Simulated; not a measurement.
A trial structure of Li2NiCl4 was built thus: species swapped into a database cell of Li2FeBr4 (Cmmm, No. 65), with Ni on the Fe sites and Cl on the Br sites. The dimensions are guesses.

```cif
data_structure
_symmetry_space_group_name_H-M 'P 1'
_symmetry_Int_Tables_number 1
_cell_length_a 6.4430
_cell_length_b 6.4430
_cell_length_c 3.6225
_cell_angle_alpha 90.000
_cell_angle_beta 90.000
_cell_angle_gamma 108.732
_cell_volume 142.41
loop_
_atom_site_label
_atom_site_type_symbol
_atom_site_fract_x
_atom_site_fract_y
_atom_site_fract_z
_atom_site_occupancy
Li1 Li 0.50000 0.00000 0.50000 1
Li2 Li 0.00000 0.50000 0.50000 1
Ni1 Ni 0.00000 0.00000 0.00000 1
Cl1 Cl 0.23344 0.23344 0.50000 1
Cl2 Cl 0.76656 0.76656 0.50000 1
Cl3 Cl 0.75997 0.24003 0.00000 1
Cl4 Cl 0.24003 0.75997 0.00000 1
```

Method: DFT PBE, scalar-relativistic, plane waves, PAW. Cutoff 420 eV, Gaussian smearing, Γ-centred meshes. Cell and atoms relax first on a coarse mesh, the cell is then made exact in the group found at 0.06 to 0.08 Å, and last on a converged mesh; the steps can't lower the symmetry of their start. Collinear spin, starting moments Ni 2.0 μB.

A guess keeps its type if space group and coordination stay and the shape of the cell changes little (axis ratios within about 15 %, angles within 6°); the volume may change.

Question: Does this structure survive the relaxation?

Answer: It keeps its type. The symmetry stays Cmmm (No. 65). The volume per atom shrinks by 5.9 %, from 20.3 to 19.1 Å³. The shortest distance goes from 2.51 Å (Ni–Cl) to 2.42 Å (Ni–Cl). Counting neighbours within 15 % of an atom's shortest distance, the start has Cl 4/5, Li 6, Ni 6 and the end Cl 4/5, Li 6, Ni 6.

The last run used collinear spin, a 6×6×8 mesh (in the run's order of axes) for its 7-atom cell and Gaussian smearing of 0.02 eV. No Hubbard U is applied to the 3d shell of Ni. Another magnetic order may lie lower. A later test with randomly moved atoms came back to the same energy, though modes that don't fit the test's cell weren't probed.

In counts of neighbours, a slash parts the counts of unlike sites.

Timing: of two of the runs behind this (PBE cell relaxation; inputs of 7 atoms), the shorter needed 12 s of wall time and the longer 1.7 min, on one thread of Intel Xeon 6975P-C (Granite Rapids). Launch command: `dft run input.yaml --threads 1 --pin off --max-ram 2560MiB --backend cpu --events-out ev --progress --plain --runs-dir out`. The hosts were shared, so the times are rough. The program was a development build.
